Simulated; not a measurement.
Input and command of a calculation (plane waves; scalar-relativistic PAW potentials unless the input names others):

```yaml
crystal:
  lattice:
    - [3.9468254252, 0.0, 0.0]
    - [0.0, 3.9468254252, 0.0]
    - [0.0, 0.0, 30.0]
  atoms:
    - { symbol: Zn, position: [0.0, 0.0, 0.5] }
    - { symbol: Zn, position: [0.5, 0.5, 0.5] }
    - { symbol: Se, position: [0.0, 0.5, 0.551544792] }
    - { symbol: Se, position: [0.5, 0.0, 0.448455208] }
  periodic: [true, true, false]
basis:
  ecutwfc: 420
kpoints:
  mp_grid: { grid: [8, 8, 1] }
hamiltonian:
  xc: pbe
  dispersion: d3bj
scf:
  occupations: { method: gaussian, width: 0.02 }
  mixing_beta: 400
  max_iter: 100
output:
  forces: true
  eigenvalues: true
  stress: true
```

```bash
dft run input.yaml --threads 2 --pin off --max-ram 5120MiB --backend cpu --events-out ev --progress --plain --runs-dir out
```

**Question.** What is wrong with this input?

**Answer.** The program refuses it, because of a keyword of another program (scf.mixing_beta: not typed → 400). Without that key it is accepted.

Abridged log:
```
Error: YAML parse error: error: line 21 column 3: unknown field `mixing_beta`, expected one of max_iter, algorithm, n_extra_bands, self_checks, convergence, lower_state_search, omitted_lower_state_checks, lower_solution_reach, mixing, occupations, eigensolver, initial_density, exx
  --> <input>:21:3
   |
19 | scf:
20 |   occupations: { method: gaussian, width: 0.02 }
21 |   mixing_beta: 400
   |   ^ unknown field `mixing_beta`, expected one of max_iter, algorithm, n_extra_bands, self_checks, convergence, lower_state_search, omitted_lower_state_checks, lower_solution_reach, mixing, occupations, eigensolver, initial_density, exx
22 |   max_iter: 100
23 | output:
   |
```